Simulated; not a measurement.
**Kick test of a cell of Al₃Ga₂Sb₅**

It was reached by relaxing an invented guess, and it needn't be the stable form of this composition.

The calculation used DFT PBE, scalar-relativistic, plane waves, PAW. Plane waves to 420 eV, a k mesh through Γ of 12×12×12 on the computed 10-atom cell and Gaussian smearing (0.02 eV); no spin polarisation.

The cell below (10 atoms, space group I-4m2 (No. 119)) is relaxed within its symmetry.

```
CELL_PARAMETERS angstrom
-2.19956 2.19956 15.54836
2.19956 -2.19956 15.54836
2.19956 2.19956 -15.54836
ATOMIC_POSITIONS crystal
Al 0.89979 0.89979 0.00000
Al 0.50000 0.50000 0.00000
Al 0.10021 0.10021 0.00000
Ga 0.70019 0.70019 0.00000
Ga 0.29981 0.29981 0.00000
Sb 0.34982 0.84982 0.50000
Sb 0.94990 0.44990 0.50000
Sb 0.55010 0.05010 0.50000
Sb 0.15018 0.65018 0.50000
Sb 0.75000 0.25000 0.50000
```

For the test it was strained at random (σ = 1.5 % a component), the atoms were moved at random (σ = 0.15 Å), and all was relaxed again on a coarse 4×4×4 mesh (in the run’s order of axes) with 0.10 eV smearing, with no symmetry imposed.

Spin–orbit coupling, which can matter for Sb, is left out.

Task: Does it come back?

Result: It returns, within 2 meV/atom of the unmoved cell on that mesh and with the same symmetry when read at 0.1 Å. No instability shows in this cell; modes of other wave vectors, which need another repeat, aren't tested.

Wall-clock times with 10 atoms in the input, where recorded: PBE single point, 11 s; PBE cell relaxation (2 runs), 2.6 to 8.4 min each. They ran on 4 threads of Intel Xeon at 2.5 GHz (Skylake/Cascade Lake). Launch command: `dft run input.yaml --threads 4 --pin off --max-ram 8192MiB --backend cpu --events-out ev --progress --plain --runs-dir out`. Each time covers all that its run computed. The hosts were shared, and the program was a development build.
